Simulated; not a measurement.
# CaZn2P2 (P-3m1) at 3 levels of theory

One geometry, relaxed with PBE; plane waves with PAW potentials, scalar-relativistic. No spin polarisation. Gaps are the least over mesh and band path; pressure is positive in compression, and isn't given for hybrids.

```
CELL_PARAMETERS angstrom
4.04217 0.00000 0.00000
-2.02108 3.50062 0.00000
0.00000 0.00000 6.83639
ATOMIC_POSITIONS crystal
Ca 0.00000 0.00000 0.00000
Zn 0.33333 0.66667 0.63354
Zn 0.66667 0.33333 0.36646
P 0.33333 0.66667 0.26183
P 0.66667 0.33333 0.73817
```

```csv
level,cutoff (eV),k mesh,gap (eV),pressure (GPa)
PBE,420,12×12×4,0.87,0.0
PBEsol,420,12×12×4,0.78,-3.2
HSE06,420,6×6×4,1.56,-
```

The structure comes from a generated guess; another structure or a mixture of phases may lie lower.

Run times: 5 of the runs behind this (inputs of 5 atoms) took 7.7 s to 15 min of wall time each (median 52 s), on one thread of Intel Xeon 6975P-C (Granite Rapids). The hosts were shared with other jobs. The program was a development build.
